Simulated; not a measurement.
Molecular dynamics on a 1×1×1 supercell (4 atoms) of BiB2Sb (ordering on zincblende), relaxed with r2SCAN. Forces come from PBEsol: Langevin thermostat and barostat (NPT), 600 K, steps of 1 fs. Classical nuclei, no spin polarisation; a few dozen steps show the first response, not equilibrium. The structure comes from a prototype and may be hypothetical.

```yaml
crystal:
  lattice:
    - [1.8966543455, 1.0950338969, 6.2017959645]
    - [-1.8966543455, 1.0950338969, 6.2017959645]
    - [0.0, -2.1900677938, 6.2017959645]
  atoms:
    - { symbol: Sb, position: [0.0003353192, 0.0003353192, 0.0003353192] }
    - { symbol: Bi, position: [0.4997085128, 0.4997085128, 0.4997085128] }
    - { symbol: B, position: [0.6281073361, 0.6281073361, 0.6281073361] }
    - { symbol: B, position: [0.1218488319, 0.1218488319, 0.1218488319] }
kpoints:
  mp_grid: { grid: [4, 4, 4] }
hamiltonian:
  xc: pbesol
scf:
  occupations: { method: fermi_dirac, width: 0.052 }
md:
  ensemble: npt_langevin
  temperature: 600
  timestep: 1.0
  n_steps: 20
  initial_velocities: maxwell_boltzmann
  seed: 4734
```

Command: `dft run input.yaml --threads 4 --pin off --max-ram 3686MiB --backend cpu --events-out ev --progress --plain --runs-dir out`. Wall time 32 s on 4 threads of Arm Neoverse V1, on a shared host, load about 1.1 per core; peak host memory 0.43 GiB.

```
step  t (fs)  T (K)  free energy F from step 0 (meV/atom)  kinetic energy (meV/atom)  pressure (GPa)  volume (Å³/atom)  largest force (eV/Å)
   0       0    450                                   0.0                       58.2           -1.29             19.32                  0.02
   1       1    457                                   0.2                       59.1           -1.28             19.32                  0.11
   2       2    465                                   1.0                       60.1           -1.29             19.32                  0.23
   3       3    493                                   2.1                       63.7           -1.29             19.33                  0.33
   4       4    506                                   3.6                       65.4           -1.25             19.32                  0.44
   5       5    455                                   5.5                       58.9           -1.21             19.31                  0.55
   6       6    481                                   7.6                       62.2           -1.13             19.30                  0.64
   7       7    415                                   9.8                       53.7           -1.14             19.30                  0.70
   8       8    380                                  12.1                       49.1           -1.16             19.30                  0.79
   9       9    256                                  14.0                       33.1           -1.26             19.30                  0.85
  10      10    243                                  15.4                       31.4           -1.29             19.31                  0.89
  11      11    204                                  16.5                       26.3           -1.32             19.32                  0.93
  12      12    180                                  17.3                       23.2           -1.36             19.32                  0.96
  13      13    173                                  18.0                       22.3           -1.40             19.33                  0.98
  14      14    199                                  18.5                       25.7           -1.44             19.34                  0.99
  15      15    230                                  18.7                       29.7           -1.49             19.36                  0.98
  16      16    285                                  18.8                       36.9           -1.52             19.37                  0.97
  17      17    272                                  18.6                       35.2           -1.61             19.39                  0.95
  18      18    286                                  18.1                       36.9           -1.66             19.40                  0.91
  19      19    243                                  17.6                       31.5           -1.76             19.41                  0.87
  20      20    258                                  17.4                       33.3           -1.81             19.42                  0.86
```

The temperature starts at 450 K, is lowest at step 13 (173 K, 13 fs) and ends at 258 K. The thermostat hasn't had time to restore it. The atoms start on their lattice sites with kinetic energy alone, so much of it first passes into potential energy. The first value is 3/4 of the setting, since velocities are drawn without the motion of the centre of mass and T is counted over all atoms.

Positions (Å) and forces (eV/Å) at step 20:
```
cell (Å): 1.900 1.097 6.213; -1.900 1.097 6.213; 0.000 -2.194 6.213
Sb  -0.066  -0.009  -0.017     0.331  -0.577   0.509
Bi   0.030   0.014   9.331     0.425  -0.389  -0.253
B   -0.053  -0.066  11.684    -0.134   0.610   0.213
B    0.074  -0.015   2.302    -0.622   0.355  -0.468
```
